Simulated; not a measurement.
Set up this calculation, as the native input.

```
Task                  : relaxation of cell and atoms
Functional            : PBE
Potentials or basis   : built-in PAW
Cutoff                : 420 eV (not typed: the program's choice for these potentials)
k mesh                : 8 × 8 × 6
Occupations           : fermi-dirac, width 0.05 eV
Spin                  : no spin polarisation
Target pressure       : 5 GPa
Target pressure (GPa) : 5
```

Crystal: CuO.

```
CELL_PARAMETERS angstrom
3.42205 0.00000 0.00000
0.00000 3.42205 0.00000
0.00000 0.00000 4.26046
ATOMIC_POSITIONS crystal
Cu 0.00000 0.50000 0.00000
Cu 0.50000 0.00000 0.50000
O 0.00000 0.00000 0.25000
O 0.00000 0.00000 0.75000
```

Measurements of this composition are mostly on another form, of space group No. 15.

These files were run (other wordings do the same):

input.yaml

```yaml
crystal:
  lattice:
    - [3.42205097, 0.0, 0.0]
    - [0.0, 3.42205097, 0.0]
    - [0.0, 0.0, 4.26046148]
  atoms:
    - { symbol: Cu, position: [0.0, 0.5, 0.0] }
    - { symbol: Cu, position: [0.5, 0.0, 0.5] }
    - { symbol: O, position: [0.0, 0.0, 0.25] }
    - { symbol: O, position: [0.0, 0.0, 0.75] }
hamiltonian:
  xc: pbe
  pseudopotentials: { kind: paw }
kpoints:
  mp_grid: { grid: [8, 8, 6] }
scf:
  occupations: { method: fermi_dirac, width: 0.05 }
output:
  forces: true
  stress: true
  eigenvalues: true
relax:
  f_tol: 0.01
  max_steps: 40
  cell: { stress_tol: 0.05, p_target: 5.0 }
```

Potentials or basis: built-in PAW.

Run with:

```bash
$ dft run input.yaml --threads 2 --pin off --max-ram 5632MiB --backend cpu --events-out ev --progress --plain --runs-dir out
```

It gave:

```
Relaxed volume                                         : 10.81 Å³/atom
Relaxed cell                                           : a = 2.900 Å, b = 2.900 Å, c = 5.145 Å, α = 90.00°, β = 90.00°, γ = 90.00°
Space group after relaxing (to 0.05 Å)                 : P4_2/mmc (No. 131)
Energy change on relaxing (the enthalpy is what falls) : -366.5 meV/atom
Ionic steps                                            : 13
Pressure after relaxing                                : 5.0 GPa
Band gap on the k mesh                                 : none (metal or under the smearing width)
```

Caveat: the plane-wave basis is chosen anew once the cell has moved, so the energies of steps on either side of that aren't comparable; the pressure holds a Pulay correction of +0.7 GPa for the finite cutoff; the run has no spin polarisation; semilocal functionals often make such compounds metallic where correlation or magnetic order opens a gap, which also shifts bond lengths.

It took 25 s on 2 threads of Arm Neoverse V2, with other jobs on the host, peak memory 0.32 GiB.
